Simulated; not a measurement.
## What moves the pressure of CrN?

```xyz
2
Lattice="0.0000 2.0731 2.0731 2.0731 0.0000 2.0731 2.0731 2.0731 0.0000" Properties=species:S:1:pos:R:3 pbc="T T T"
Cr    0.0000    0.0000    0.0000
N     2.0731    2.0731    2.0731
```

Atoms are numbered in the order listed.

The conventional cell has a = 4.146 Å, b = 4.146 Å, c = 4.146 Å, α = 90.00°, β = 90.00°, γ = 90.00°. Around Cr (atom 1) lie 6 N at 2.07 Å. N (atom 2) has 6 Cr at 2.07 Å as nearest neighbours.

The structure comes from a relaxation in the same program, started in the rocksalt type, and has space group Fm-3m. Whether it is a known phase or the ground state wasn't checked.

The magnetic state is the one reached from the start moments; no search over orders was made, so it needn't be the ground state.

Theory: DFT, PBE, all-electron LAPW, scalar-relativistic.

Sampling and basis: a Γ-centred 13×13×13 k mesh, Fermi–Dirac smearing of 0.08 eV, basis error target 1 meV/atom, spin-polarised from start moments Cr1 3 μB.

In this reference run the pressure is 0.2 GPa (positive in compression). Each change below is made alone, on the same k mesh, with fractional coordinates held unless an atom is moved; x, y and z are the Cartesian axes.

Q: One change shifts the pressure by -25.6 GPa. Which?
A. x and y strained by -4 %, z held
B. no spin polarisation
C. equal xy, yz and zx engineering shear strains of +1 %
D. functional lda
E. atom 1 (Cr) moved by (0.0000, 0.0000, 0.0800) Å
F. no relativity

A: D. The others give: atom 1 (Cr) moved by (0.0000, 0.0000, 0.0800) Å, +0.8 GPa; no spin polarisation, -20.1 GPa; no relativity, +1.6 GPa; equal xy, yz and zx engineering shear strains of +1 %, -0.1 GPa; x and y strained by -4 %, z held, +19.1 GPa.

Time and hardware: 7 timed runs behind this (inputs of 2 atoms) needed 13 to 49 s of wall time each (median 33 s), on one thread (processor not recorded). The program was a development build.
